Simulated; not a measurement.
Input

```yaml
crystal:
  lattice:
    - [2.4451031932, 0.0, 0.0]
    - [-1.2225515966, 2.1175214801, 0.0]
    - [0.0, 0.0, 8.0100415225]
  atoms:
    - { symbol: Ni, position: [1.0, 1.0, 0.0] }
    - { symbol: Ni, position: [1.0, 1.0, 0.5] }
    - { symbol: Ni, position: [0.3333333333, 0.6666666667, 0.25] }
    - { symbol: Ni, position: [0.6666666667, 0.3333333333, 0.75] }
hamiltonian:
  xc: pbesol
  pseudopotentials:
    kind: paw
    paw:
      Ni: "pseudopotentials/Ni.paw"
basis:
  ecutwfc: 420
  fft_grid_basis: typed
kpoints:
  mp_grid: { grid: [17, 17, 5], shift: [0, 0, 0] }
magnetization:
  spin_polarized: false
scf:
  occupations: { method: fermi_dirac, width: 0.1 }
  lower_state_search: "off"
output:
  stress: true
```

Output

```
Warning: the record states the generating functional pbe (its physics header spells it `PBE`), which answers neither for hamiltonian.xc's functional nor for the pbesol family's — results may be inconsistent (PPs are generated against a specific XC)
Engine: dft, aarch64-unknown-linux-gnu
Pseudopotentials: kind: paw
Pseudopotential: Ni, paw, valence charge 18, recommended cutoff 420 eV (normal) 
Functional definition: PBEsol
  exchange = pbesol_x
  correlation = pbesol_c
Crystal: 4 atoms, lattice volume = 41.472 Å³
Basis set: ecut = 420 eV, 777 PW (Γ)
Bands: 44, of which v1, the nominal top of the filled ones, is band 36 counted from 1 (35 counted from 0)
Symmetry: 24 space group operations
Space group: P63/mmc (ITA 194), of the structure as read, at distance tolerance 3.5e-5 Å
k-points: 99 of 1445
Non-local potential: Ni, projectors of the file, l = 0: 3, l = 1: 2, l = 2: 3, l = 3: 1
PAW form: soft (Blöchl's): semilocal exchange-correlation on the pseudo side does not see the compensation charge
PAW frozen core: Ni, regenerated for the run's functional, and the local potential with it (the file was generated under x = pbe(κ = 0.804, μ = 0.2195149727645171), c = pbe(β = 0.06672455060314922))
PAW one-centre angular grid: Ni, 590 points (default); XC on 64 Gauss nodes
Initial density: superposition of atomic densities (neutral atoms: chi_scale 0, normalization atom), corrected by the library's trained network
Initial wavefunctions: pseudopotential atomic-orbital guess
Functional: x = pbesol(κ = 0.804, μ = 0.12345679012345678), c = pbesol(β = 0.046)
SCF iter   1: F=—  HF=-23219.865344 eV  |F-HF|=—  |Δ(HF+E_count)|=         —  Δρ=2.72e-2  dr2=1.62e-1  ethr=1.77e-3  ⟨swp⟩=5.3  Hψ=13448  notcnv=0  defer=53
SCF iter   2: F=—  HF=-23219.836636 eV  |F-HF|=—  |Δ(HF+E_count)|=   2.87e-2  Δρ=6.44e-3  dr2=1.09e-2  ethr=2.25e-4  ⟨swp⟩=2.6  Hψ=9038  notcnv=0  defer=106
SCF iter   3: F=—  HF=-23219.834655 eV  |F-HF|=—  |Δ(HF+E_count)|=   1.98e-3  Δρ=2.01e-3  dr2=1.35e-3  ethr=1.51e-5  ⟨swp⟩=1.2  Hψ=4316  notcnv=0  defer=106
SCF iter   4: F=—  HF=-23219.834329 eV  |F-HF|=—  |Δ(HF+E_count)|=   3.26e-4  Δρ=3.91e-4  dr2=2.64e-5  ethr=1.88e-6  ⟨swp⟩=2.0  Hψ=5598  notcnv=0  defer=106
SCF iter   5: F=—  HF=-23219.834372 eV  |F-HF|=—  |Δ(HF+E_count)|=   4.30e-5  Δρ=2.44e-4  dr2=1.90e-5  ethr=3.66e-8  ⟨swp⟩=2.0  Hψ=6958  notcnv=0  defer=106
SCF iter   6: F=—  HF=-23219.834371 eV  |F-HF|=—  |Δ(HF+E_count)|=   1.47e-6  Δρ=6.46e-5  dr2=1.46e-6  ethr=2.64e-8  ⟨swp⟩=1.0  Hψ=4250  notcnv=0  defer=106
SCF iter   7: F=—  HF=-23219.834371 eV  |F-HF|=—  |Δ(HF+E_count)|=   7.56e-8  Δρ=1.70e-5  dr2=1.25e-7  ethr=2.03e-9  ⟨swp⟩=2.1  Hψ=6517  notcnv=0  defer=106
SCF iter   8: F=-23219.834371 eV  HF=-23219.834371 eV  |F-HF|=3.40e-9  |Δ(HF+E_count)|=   1.58e-8  Δρ=6.78e-6  dr2=3.55e-9  ethr=1.39e-10  ⟨swp⟩=4.0  Hψ=15331  notcnv=0
SCF 1 converged in 8 iterations: F = -23219.834371 eV  dr2 = 3.55e-9
SCF converged after 8 iterations
Free energy (F): -23219.834371 eV
Harris-Foulkes:  -23219.834371 eV  (|F-HF|=3.40e-9)
Internal energy: -23219.486810 eV  (E = F + TS)
E sigma→0 (E₀):  -23219.660590 eV
Entropy (-TS):   -0.347561 eV (-86.890 meV/atom)
Fermi energy:    18.973966 eV
--- Per-component energies (eV) ---
  E_band       = -1068.528125
  E_kinetic    = 1133.809509
  E_local      = -13427.075441  (includes V_loc(G=0)·N_el)
  E_nonlocal   = 2544.558504
  E_hartree    = 5604.629400
  E_xc         = -339.572591
  E_vxc        = -439.526308  (∫ρ·V_xc dr)
  E_paw        = -6377.409767  (= ΣΔE_a)
  E_vpaw       = -2089.553082  (= ΣTr[D̂ρ^β])
  E_aug_tail   = 0.001958  (compensation charges beyond the density's cutoff)
  E_ewald      = -12359.217536
  E_core_change = 0.789155  (= ΣΔE_core)
  E_smearing   = -0.347561  (= −TS)
  E_closure    = -0.000000  (closes the sum)
  Σ components = -23219.834371   (vs F -23219.834371, Δ=0.00e0)
--- Stress (GPa, compression-positive) ---
       -0.037370       0.000000       0.000000
        0.000000      -0.037370       0.000000
        0.000000       0.000000       0.029309
  P = ⅓ Tr σ = -0.0151 GPa (-0.151 kbar)
```

Cost: the PBEsol equation of state behind this (4 atoms in its input) took 5.4 s of wall time on 2 threads of Arm Neoverse V1. The host was shared, so the time is rough. The program was a development build.
